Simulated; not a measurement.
Crystals of one type (P6_3/mmc): Bulk modulus and equilibrium volume per atom

Results calculated with an electronic-structure code, not measured. Energy against volume at fixed shape and fractional coordinates by the named method, from the given cell, third-order Birch-Murnaghan fit where the minimum lies in the range, no spin or spin-orbit, a sheet repeats along a, b.

Settings of every row: method PBE; periodic directions 3; potentials PAW; wave cutoff 420 eV.

Limits: cells from prototypes or lists of computed structures, which needn't be the stable phases (all rows); cells and atoms come from relaxations with PBE.

Each row is one crystal in space group P6_3/mmc (No. 194) with 4 atoms in the cell and the same ratio of atoms; x is the equilibrium volume per atom, y the bulk modulus.

| row | formula | k mesh | smearing width (eV) | equilibrium volume per atom (Å³) | bulk modulus (GPa) |
| --- | --- | --- | --- | --- | --- |
| 1 | MgO | 9x9x6 | 0 | 11.374 | 124.1 |
| 2 | ZnO | 9x9x4 | 0 | 11.861 | 136.5 |
| 3 | HgO | 6x6x4 | 0.02 | 17.685 | 86.8 |
| 4 | SnO | 6x6x4 | 0 | 19.718 | 72.9 |
| 5 | ZnS | 6x6x4 | 0 | 20.557 | ? |
| 6 | SrO | 6x6x4 | 0 | 20.659 | 69.0 |
| 7 | PbO | 6x6x4 | 0 | 21.407 | 70.5 |
| 8 | CdS | 6x6x4 | 0 | 24.803 | 57.4 |
| 9 | PbS | 6x6x4 | 0 | 33.025 | 41.0 |
| 10 | BaS | 6x6x4 | 0 | 40.031 | 32.7 |

Question: what bulk modulus should ZnS (row 5) have?

Worked estimate. Within a structure type the bulk modulus often falls roughly as a power of the volume, so take logarithms of both. The shown rows have ln x = 2.431, 2.473, 2.873, 2.982, 3.028, 3.064, 3.211, 3.497, 3.690 and ln y = 4.821, 4.916, 4.464, 4.289, 4.234, 4.256, 4.050, 3.714, 3.487. The means are 3.028 and 4.248; the sums about them are S_xx = 1.384 and S_xy = -1.538, so the exponent is -1.11, and the standard deviation about the line is 4.9 %. Row 5 has ln x = 3.023, so ln y = 4.248 − 1.11 × (3.023 − 3.028) = 4.254 and y = 70.4 GPa.

The calculation gave 67.4 GPa. The line lies 3.0 GPa too high, within two standard deviations. The line sums up these rows, a set chosen because a line describes it; it is no law, within this structure type or beyond it.

Time and hardware: 50 timed runs behind this (PBE single point; inputs of 4 atoms) needed 1.1 to 2.5 s of wall time each (median 1.3 s), on 2 threads of Arm Neoverse V1 or Arm Neoverse V2. Launch command: `dft run input.yaml --threads 2 --pin off --max-ram 2764MiB --backend cpu --events-out ev --progress --plain --runs-dir out`. The hosts were shared, and the program was a development build.
